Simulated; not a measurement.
## What DFT gives for MnPd

```yaml
crystal:
  lattice:
    - [3.00206, 0.00000, 0.00000]
    - [0.00000, 3.00206, 0.00000]
    - [0.00000, 0.00000, 3.00206]
  atoms:
    - { symbol: Mn, position: [0.00000, 0.00000, 0.00000] }
    - { symbol: Pd, position: [0.50000, 0.50000, 0.50000] }
```

Level: PBE, no spin polarisation; 420 eV; 8×8×8 Γ-centred mesh; cold occupations (width 0.0402 eV); the program, fixed geometry.

Question: What does the stress say?

Answer: The pressure is -2.7 GPa (compression positive), so with the atoms held at these fractions the cell would first shrink.

Question: Describe some of the short contacts.

Answer: Mn–Pd at 2.60 Å: least valence density 0.33 e/Å³ and ELF 0.26 there. Mn–Mn at 3.00 Å: least valence density 0.20 e/Å³ and ELF 0.32 there. Pd–Pd at 3.00 Å: least valence density 0.23 e/Å³ and ELF 0.21 there. Both are smooth PAW fields, read partly inside the augmentation spheres.

Question: What happens at the Fermi level?

Answer: It is a metal, with about 5.4 states/eV a cell as the mean within 0.25 eV of the Fermi level, mostly Mn d (79 %) and Pd d (16 %).

Question: How is the charge shared?

Answer: Bader charges in e: Mn +0.55, Pd -0.55. In the mean Mn gives up most and Pd takes most.

Origin: a known structure type with other elements, at an estimated volume, so it need not be a known compound. Caveats: no spin polarisation, so a magnetic state may lie lower.

The run behind this (2 atoms in its input) took 9.4 s of wall time on one thread (processor not recorded). The program was a development build.
